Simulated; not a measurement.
# Structure relaxation of Mg2Ge

Method: DFT PBE, scalar-relativistic, plane waves, PAW. Cutoff 420 eV, Γ-centred k mesh, Gaussian smearing, no spin polarisation in the final step.

Mg2Ge was placed on the ThSi2 structure type (I4_1/amd, No. 141), with Ge in place of Th, Mg in place of Si, at a guessed volume.

```xyz
6
Lattice="-2.0473 2.0473 7.1183 2.0473 -2.0473 7.1183 2.0473 2.0473 -7.1183" Properties=species:S:1:pos:R:3 pbc="T T T"
Mg    0.0000    0.0000    5.9296
Mg    2.0473    0.0000    2.3704
Mg    2.0473    0.0000    4.7479
Mg    0.0000    0.0000    8.3071
Ge    0.0000    0.0000    0.0000
Ge    0.0000    2.0473    3.5592
```

Cell and atoms relax at zero pressure; the relaxation can't lower the symmetry of the start. After a coarse first stage the cell is made exact in the group found at 0.06 Å.

Formation energies are uncorrected and refer to the elements' standard structures at the same level.

Task: What does it relax into?

Result: It keeps I4_1/amd (No. 141), but not the shape of the type it started on. Conventional cell: a = 3.170 Å, c = 25.819 Å. Around Mg lie 4 Ge at 2.93 Å and 6 Mg at 3.11–3.17 Å; Ge is coordinated by 8 Mg at 2.93 Å and 4 Ge at 3.17 Å.

```xyz
6
Lattice="-1.5849 1.5849 12.9093 1.5849 -1.5849 12.9093 1.5849 1.5849 -12.9093" Properties=species:S:1:pos:R:3 pbc="T T T"
Mg    0.0000    0.0000   11.0186
Mg    1.5849    0.0000    4.5640
Mg    1.5849    0.0000    8.3453
Mg    0.0000    0.0000   14.7999
Ge    0.0000    0.0000    0.0000
Ge    0.0000    1.5849    6.4546
```

Task: What are its volume, energy, density and gap?

Result: The volume per atom is 21.62 Å³, the density is 3.10 g/cm³ and the energy over the elements is -0.01 eV/atom. The gap on the 18×18×18 mesh is 0 eV (a metal).

The final run used a 18×18×18 mesh on its 6-atom cell and 0.10 eV smearing. The k mesh leaves about 4 meV/atom of noise in metals. A structure relaxed within its symmetry needn't be a true minimum.

Cost: 3 runs of about 21 core-minutes in all, on Intel Xeon Platinum 8259CL (Skylake/Cascade Lake) (shared hosts).